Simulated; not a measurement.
Level of theory: DFT PBE, scalar-relativistic, plane waves, PAW, and for the lanthanide a 4f-in-core norm-conserving potential. Settings: cutoff 770 eV, Γ-centred meshes spaced at most about 0.3 Å⁻¹, and about 0.25 Å⁻¹ or finer for metals (2π included), Gaussian smearing. No spin polarisation in the final relaxations.

All energies are static (0 K, no zero-point motion).

Two forms of ErB were relaxed alike.

1.

```cif
data_structure
_symmetry_space_group_name_H-M 'P-6m2'
_symmetry_Int_Tables_number 187
_cell_length_a 3.5945
_cell_length_b 3.5945
_cell_length_c 3.3102
_cell_angle_alpha 90.000
_cell_angle_beta 90.000
_cell_angle_gamma 120.000
_cell_volume 37.04
loop_
_atom_site_label
_atom_site_type_symbol
_atom_site_symmetry_multiplicity
_atom_site_Wyckoff_symbol
_atom_site_fract_x
_atom_site_fract_y
_atom_site_fract_z
_atom_site_occupancy
Er1 Er 1 a 0.00000 0.00000 0.00000 1
B1 B 1 d 0.33333 0.66667 0.50000 1
```

2.

```cif
data_structure
_symmetry_space_group_name_H-M 'P6_3/mmc'
_symmetry_Int_Tables_number 194
_cell_length_a 3.4793
_cell_length_b 3.4793
_cell_length_c 7.0502
_cell_angle_alpha 90.000
_cell_angle_beta 90.000
_cell_angle_gamma 120.000
_cell_volume 73.91
loop_
_atom_site_label
_atom_site_type_symbol
_atom_site_symmetry_multiplicity
_atom_site_Wyckoff_symbol
_atom_site_fract_x
_atom_site_fract_y
_atom_site_fract_z
_atom_site_occupancy
Er1 Er 2 a 0.00000 0.00000 0.50000 1
B1 B 2 d 0.66667 0.33333 0.25000 1
```

Problem. Which would you expect to be lower, and how large is the difference?

Solution. Cell 2 is lower, by 52 meV/atom. Cell 1 has the tungsten carbide type, space group P-6m2 (No. 187), 18.5 Å³/atom and no gap on its mesh; cell 2 has space group P6_3/mmc (No. 194), 18.5 Å³/atom and no gap. Counting B atoms around Er (those within 1.25 times the shortest such distance or 1.15 times the sum of covalent radii, 1.27 where that leaves under three), cell 1 and cell 2 both have Er 6. Even the lower one lies +0.44 eV/atom against the reference forms of the elements (uncorrected), so neither is stable at this level. Both come from invented guesses. A third cell relaxed alike, in Pm-3m, lies 232 meV/atom below the lower of the two.

Cells relaxed within their symmetry can be saddle points.

The lanthanide is trivalent by construction, without f bands, f moments or other valences.

Cost: 3 of the runs behind this (PBE cell relaxation; inputs of 2 to 4 atoms) took 35 s to 3.2 min of wall time each, on one thread of Arm Neoverse V2. Launch command: `dft run input.yaml --threads 1 --pin off --max-ram 2560MiB --backend cpu --events-out ev --progress --plain --runs-dir out`. The hosts were shared with other jobs. The program was a development build.
